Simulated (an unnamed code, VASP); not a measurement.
# Cd8SeS7 in two plane-wave programs, part 2 of 2

One calculation is typed for both programs; each brings its own data sets. How far apart do they land? The cell is taken from a series of runs on this material, whose earlier steps may have relaxed, scaled, displaced or heated it; both programs get it as it stands.

VASP 6.6.1 and the unnamed code.

So far: The starting structure; VASP: relaxation of cell and atoms, PBEsol.

## (3) the unnamed code: relaxation of cell and atoms, PBEsol

Level of this step: the unnamed code beside VASP: Kohn-Sham DFT, plane waves, PBEsol (unnamed code).

The unnamed code runs on its PAW soft_1 files.

The same cell, functional, mesh and smearing now go to the unnamed code.

Input file input.yaml:

```yaml
crystal:
  lattice:
    - [8.31474035, 0.0, 0.0]
    - [-4.15737018, 7.20077637, 0.0]
    - [0.0, 0.0, 6.7446697]
  atoms:
    - { symbol: Cd, position: [0.16666667, 0.33333333, 0.0] }
    - { symbol: Cd, position: [0.33333333, 0.16666667, 0.5] }
    - { symbol: Cd, position: [0.16666667, 0.83333333, 0.0] }
    - { symbol: Cd, position: [0.33333333, 0.66666667, 0.5] }
    - { symbol: Cd, position: [0.66666667, 0.33333333, 0.0] }
    - { symbol: Cd, position: [0.83333333, 0.16666667, 0.5] }
    - { symbol: Cd, position: [0.66666667, 0.83333333, 0.0] }
    - { symbol: Cd, position: [0.83333333, 0.66666667, 0.5] }
    - { symbol: Se, position: [0.33333333, 0.16666667, 0.12335304] }
    - { symbol: S, position: [0.16666667, 0.33333333, 0.62335304] }
    - { symbol: S, position: [0.33333333, 0.66666667, 0.12335304] }
    - { symbol: S, position: [0.16666667, 0.83333333, 0.62335304] }
    - { symbol: S, position: [0.83333333, 0.16666667, 0.12335304] }
    - { symbol: S, position: [0.66666667, 0.33333333, 0.62335304] }
    - { symbol: S, position: [0.83333333, 0.66666667, 0.12335304] }
    - { symbol: S, position: [0.66666667, 0.83333333, 0.62335304] }
kpoints:
  mp_grid: { grid: [4, 4, 4] }
scf:
  occupations: { method: fermi_dirac, width: 0.02 }
hamiltonian:
  xc: pbesol
  pseudopotentials: { kind: paw, paw: { folder: soft_1 }, xc_functional: pbe }
basis:
  ecutwfc: 600
output:
  forces: true
  stress: true
relax:
  f_tol: 0.005
  max_steps: 70
  cell: { stress_tol: 0.02, p_target: 0 }
```

Command:

```console
dft run input.yaml --threads 4 --pin off --max-ram 10240MiB --backend cpu --events-out ev --progress --plain --runs-dir out
```

Numbers of over 12 decimals in the logs are rounded to 6 here.

Log:

```text
Engine: dft, aarch64-unknown-linux-gnu
Pseudopotentials: kind: paw
Pseudopotential: Cd, paw, valence charge 20, recommended cutoff 420 eV (normal), soft_1/Cd.paw
Pseudopotential: Se, paw, valence charge 16, recommended cutoff 420 eV (normal), soft_1/Se.paw
Pseudopotential: S, paw, valence charge 6, recommended cutoff 420 eV (normal), soft_1/S.paw
Functional definition: PBEsol
  exchange = pbesol_x
  correlation = pbesol_c
Crystal: 16 atoms, lattice volume = 403.821 Å³
Basis set: ecut = 600 eV, 13527 PW (Γ), exchange–correlation on 144×144×108 points (8 copies of the dense FFT grid, shifted against one another)
Bands: 131, of which v1, the nominal top of the filled ones, is band 109 counted from 1 (108 counted from 0)
Symmetry: 6 space group operations
Space group: P3m1 (ITA 156), of the structure as read, at distance tolerance 7.4e-5 Å
k-points: 13 of 64 (time reversal used)
Non-local potential: Cd, projectors of the file, l = 0: 3, l = 1: 2, l = 2: 2, l = 3: 1
Non-local potential: Se, projectors of the file, l = 0: 2, l = 1: 2, l = 2: 3, l = 3: 1
Non-local potential: S, projectors of the file, l = 0: 2, l = 1: 2, l = 2: 1
PAW form: soft (Blöchl's): semilocal exchange-correlation on the pseudo side does not see the compensation charge
PAW frozen core: Cd, regenerated for the run's functional, and the local potential with it (the file was generated under x = pbe(κ = 0.804, μ = 0.219515), c = pbe(β = 0.066725))
PAW frozen core: Se, regenerated for the run's functional, and the local potential with it (the file was generated under x = pbe(κ = 0.804, μ = 0.219515), c = pbe(β = 0.066725))
PAW frozen core: S, regenerated for the run's functional, and the local potential with it (the file was generated under x = pbe(κ = 0.804, μ = 0.219515), c = pbe(β = 0.066725))
PAW one-centre angular grid: Cd, 590 points (default); XC on 64 Gauss nodes
PAW one-centre angular grid: Se, 590 points (default); XC on 64 Gauss nodes
PAW one-centre angular grid: S, 110 points (default); XC on 64 Gauss nodes
Initial density: superposition of atomic densities (chi_scale 0.1, normalization cell, long waves kept (reshape's long-wave potential 0.06 eV rms))
Initial wavefunctions: pseudopotential atomic-orbital guess
Functional: x = pbesol(κ = 0.804, μ = 0.123457), c = pbesol(β = 0.046)
SCF iter   1: F=—  HF=-77102.830290 eV  |F-HF|=—  |Δ(HF+E_count)|=         —  Δρ=3.18e-2  dr2=4.88e0  ethr=3.10e-3  ⟨swp⟩=6.2  Hψ=6266  notcnv=0  defer=58
preconditioner: auto → Resta (q_TF=auto, 2.462 Å⁻¹)  ε∞=4.6  [insulator: Δε(μ)=0.816 eV  Ē_g=11.620 eV  σ=0.020 eV  W_gap=1.00  n_scr=94 (ndim 8)  ℏωp=22.2 eV  f_vac=0.082  D(μ)=0.00/eV (n_scr^D=0)  ε∞_Penn≈4.6]
SCF iter   2: F=—  HF=-77101.591977 eV  |F-HF|=—  |Δ(HF+E_count)|=    1.24e0  Δρ=1.48e-2  dr2=8.03e-1  ethr=2.24e-3  ⟨swp⟩=2.9  Hψ=3105  notcnv=0  defer=191
SCF iter   3: F=—  HF=-77101.415565 eV  |F-HF|=—  |Δ(HF+E_count)|=   1.76e-1  Δρ=5.51e-3  dr2=1.09e-1  ethr=3.68e-4  ⟨swp⟩=2.5  Hψ=2856  notcnv=0  defer=191
SCF iter   4: F=—  HF=-77101.406716 eV  |F-HF|=—  |Δ(HF+E_count)|=   8.85e-3  Δρ=1.20e-3  dr2=9.66e-3  ethr=4.98e-5  ⟨swp⟩=3.0  Hψ=2677  notcnv=0  defer=191
SCF iter   5: F=—  HF=-77101.410121 eV  |F-HF|=—  |Δ(HF+E_count)|=   3.40e-3  Δρ=4.40e-4  dr2=1.16e-3  ethr=4.43e-6  ⟨swp⟩=2.0  Hψ=2608  notcnv=0  defer=191
SCF iter   6: F=—  HF=-77101.411570 eV  |F-HF|=—  |Δ(HF+E_count)|=   1.45e-3  Δρ=1.71e-4  dr2=1.65e-4  ethr=5.32e-7  ⟨swp⟩=2.0  Hψ=2588  notcnv=0  defer=191
SCF iter   7: F=—  HF=-77101.411725 eV  |F-HF|=—  |Δ(HF+E_count)|=   1.55e-4  Δρ=7.50e-5  dr2=2.34e-5  ethr=7.56e-8  ⟨swp⟩=2.0  Hψ=2669  notcnv=0  defer=191
SCF iter   8: F=—  HF=-77101.411775 eV  |F-HF|=—  |Δ(HF+E_count)|=   4.96e-5  Δρ=1.77e-5  dr2=1.87e-6  ethr=1.07e-8  ⟨swp⟩=2.0  Hψ=2832  notcnv=0  defer=191
SCF iter   9: F=—  HF=-77101.411779 eV  |F-HF|=—  |Δ(HF+E_count)|=   4.18e-6  Δρ=4.93e-6  dr2=1.65e-7  ethr=8.57e-10  ⟨swp⟩=2.0  Hψ=2513  notcnv=0  defer=191
SCF iter  10: F=-77101.411779 eV  HF=-77101.411779 eV  |F-HF|=6.56e-9  |Δ(HF+E_count)|=   1.52e-7  Δρ=2.15e-6  dr2=2.69e-8  ethr=4.59e-11  ⟨swp⟩=5.0  Hψ=5617  notcnv=0
SCF 1 converged in 10 iterations: F = -77101.411779 eV  dr2 = 2.69e-8
  greatest PAW one-centre occupation: 1.000 electrons in one spin orbital (limit 2), on the Cd atom at site 1 (counted from 0), in its partial waves of l = 0
relax step   1: F+E_penalty+E_count = -77101.41177913 eV  Δ(F+E_penalty+E_count) = +0.000e0 eV  max|allowed force component| = 6.211e-1 eV/Å  Δτ_max = 0.0000 Å  P = -0.186 GPa  Ω = 403.821 Å³  (10 SCF iters, dr2 threshold 1.00e-7 eV, accepted)
[...]
relax step   3: F+E_penalty+E_count = -77101.50755054 eV  Δ(F+E_penalty+E_count) = -1.640e-3 eV  max|allowed force component| = 2.212e-2 eV/Å  Δτ_max = 0.0109 Å  P = +0.002 GPa  Ω = 401.782 Å³  energy of the carried Pulay correction = +4.537e-5 eV  (6 SCF iters, dr2 threshold 1.66e-7 eV, accepted)
[...]
relax step   4: F+E_penalty+E_count = -77101.50774655 eV  Δ(F+E_penalty+E_count) = -1.960e-4 eV  max|allowed force component| = 5.643e-3 eV/Å  Δτ_max = 0.0084 Å  P = -0.002 GPa  Ω = 401.807 Å³  energy of the carried Pulay correction = +4.481e-5 eV  (6 SCF iters, dr2 threshold 3.06e-8 eV, accepted)
[...]
relax step   5: F+E_penalty+E_count = -77101.50775479 eV  Δ(F+E_penalty+E_count) = -8.245e-6 eV  max|allowed force component| = 8.636e-4 eV/Å  Δτ_max = 0.0009 Å  P = +0.001 GPa  Ω = 401.783 Å³  energy of the carried Pulay correction = +4.535e-5 eV  (5 SCF iters, dr2 threshold 1.99e-9 eV, accepted)
[...]
relax step   6: F+E_penalty+E_count = -77101.50770882 eV  Δ(F+E_penalty+E_count) = +4.597e-5 eV  max|allowed force component| = 8.794e-4 eV/Å  Δτ_max = 0.0000 Å  P = +0.001 GPa  Ω = 401.783 Å³  stress off target by 2.42e-3 GPa  SCF on the basis re-selected at this cell (its energy is not comparable with the rows above)  (5 SCF iters)
basis re-selected at this cell: Δ(F+E_penalty+E_count) = +4.597e-5 eV, ΔP = -0.000 GPa vs the last step (what re-selecting the basis moved, of the pressure what is left beyond the Pulay correction that the steps carried, after the strain that the cell walked since its last selection, with what the two solves' SCF thresholds leave and, on support functions, any second-order correction that the steps lacked; it is no m [...]
SCF converged after 5 iterations
Free energy (F): -77101.507709 eV
Harris-Foulkes:  -77101.507709 eV  (|F-HF|=4.07e-10)
Internal energy: -77101.507709 eV  (E = F + TS)
E sigma→0 (E₀):  -77101.507709 eV
Fermi energy:    7.436510 eV
--- Per-component energies (eV) ---
  E_band       = -4453.071608
  E_kinetic    = 4372.878978
  E_local      = -35170.665441  (includes V_loc(G=0)·N_el)
  E_nonlocal   = 874.425640
  E_hartree    = 16205.024459
  E_xc         = -1944.003927
  E_vxc        = -2233.008590  (∫ρ·V_xc dr)
  E_paw        = -38467.947443  (= ΣΔE_a)
  E_vpaw       = -4706.750349  (= ΣTr[D̂ρ^β])
  E_aug_tail   = -0.000578  (compensation charges beyond the density's cutoff)
  E_ewald      = -22975.397182
  E_core_change = 4.177784  (= ΣΔE_core)
  E_smearing   = -0.000000  (= −TS)
  E_closure    = 0.000000  (closes the sum)
  Σ components = -77101.507709   (vs F -77101.507709, Δ=0.00e0)
--- Forces (eV/Å), atoms counted from 1 ---
  atom   1  Cd     0.00017931    -0.00010353     0.00021641
  atom   2  Cd     0.00000000    -0.00000000     0.00006875
  atom   3  Cd    -0.00000000     0.00020705     0.00021641
  atom   4  Cd     0.00045463     0.00026248    -0.00012963
  atom   5  Cd    -0.00017931    -0.00010353     0.00021641
  atom   6  Cd     0.00000000    -0.00052496    -0.00012963
  atom   7  Cd     0.00000000     0.00000000    -0.00030051
  atom   8  Cd    -0.00045463     0.00026248    -0.00012963
  atom   9  Se     0.00000000    -0.00000000    -0.00087942
  atom  10  S     -0.00039580     0.00022851     0.00016182
  atom  11  S     -0.00068002    -0.00039261    -0.00009207
  atom  12  S      0.00000000    -0.00045703     0.00016182
  atom  13  S     -0.00000000     0.00078522    -0.00009207
  atom  14  S      0.00039580     0.00022851     0.00016182
  atom  15  S      0.00068002    -0.00039261    -0.00009207
  atom  16  S      0.00000000     0.00000000     0.00064054
  max |Σ_I F_I| component: 1.04e-6 eV/Å
--- Stress (GPa, compression-positive) ---
        0.000200      -0.000000       0.000000
       -0.000000       0.000200       0.000000
        0.000000       0.000000       0.002422
  P = ⅓ Tr σ = 0.0009 GPa (0.009 kbar)
--- Relaxed structure (5 steps of the walk, 5 accepted, 1 SCFs on fresh bases) ---
  F+E_penalty+E_count = -77101.50770882 eV   max|allowed force component| = 8.794e-4 eV/Å   (the final SCF, on the basis selected at the relaxed cell)
  cell:  # Å, volume = 401.7832 Å³
    - [8.291702, 2.878753030681822e-9, 0]
    - [-4.145851, 7.180824, 0]
    - [0, 0, 6.747979]
  atoms:
    - { symbol: Cd, position: [0.162125, 0.337875, -0.00276594] }
    - { symbol: Cd, position: [0.333333, 0.166667, 0.516972] }
    - { symbol: Cd, position: [0.162125, 0.824250, -0.00276594] }
    - { symbol: Cd, position: [0.334031, 0.667015, 0.497965] }
    - { symbol: Cd, position: [0.675750, 0.337875, -0.00276594] }
    - { symbol: Cd, position: [0.832985, 0.165969, 0.497965] }
    - { symbol: Cd, position: [0.666667, 0.833333, -0.00334477] }
    - { symbol: Cd, position: [0.832985, 0.667015, 0.497965] }
    - { symbol: Se, position: [0.333333, 0.166667, 0.127074] }
    - { symbol: S, position: [0.164840, 0.335160, 0.623182] }
    - { symbol: S, position: [0.335210, 0.667605, 0.123160] }
    - { symbol: S, position: [0.164840, 0.829680, 0.623182] }
    - { symbol: S, position: [0.832395, 0.164790, 0.123160] }
    - { symbol: S, position: [0.670320, 0.335160, 0.623182] }
    - { symbol: S, position: [0.832395, 0.667605, 0.123160] }
    - { symbol: S, position: [0.666667, 0.833333, 0.621500] }
```

Together with a second run for the bands and any earlier pass of the relaxation (not shown), it took 4.6 min on 4 threads of Arm Neoverse V1, shared host.

## (4) Side by side

Known differences besides the potentials themselves: the data sets hold 218 valence electrons in the unnamed code (on its PAW soft_1 files) and 144 in VASP; the cutoff is 600 eV in the unnamed code and 500 eV in VASP; the unnamed code makes its cores anew for this functional, VASP keeps those of its PBE data sets; the unnamed code adds a Pulay correction to the stress that steers its cell, VASP none. Total energies have different zeros and are not compared.

Compared:

```csv
quantity,unnamed code,VASP,difference
volume (Å³),401.78,404.31,-0.62 %
"edge a after relaxation, in the typed setting (Å)",8.292,8.308,-0.20 %
"edge c after relaxation, in the typed setting (Å)",6.748,6.763,-0.23 %
```

## (5) Summary of results

| Quantity | Value |
| --- | --- |
| difference in volume (relaxation of cell and atoms, PBEsol) | -0.62 % |

In words: The difference in volume is -0.62 % (relaxation of cell and atoms, PBEsol), within the 1.2 % picked in this series as the mark of a large difference, as far as the stopping tolerances let one tell. The data sets hold unlike numbers of valence electrons (218 in the unnamed code and 144 in VASP), so part of the differences may come from the potentials. Such differences can come from data sets, numerical settings and the points named under the comparisons, not from the functional's error against experiment.

[Lines on the potential files, build, host, timing and source positions are cut from VASP's logs without a mark.]

[Logs are printed without paths, hosts, clocks, repeated set-up lines and the standing remarks that a program may print on its own settings, such as how far it seeks lower states.]

[Hosts, paths, dates, database ids (printed as entryN), source tags and the programs' standing remarks are cut or masked in the printed files.]

[VASP runs that did not converge can be left out without a line of their own.]
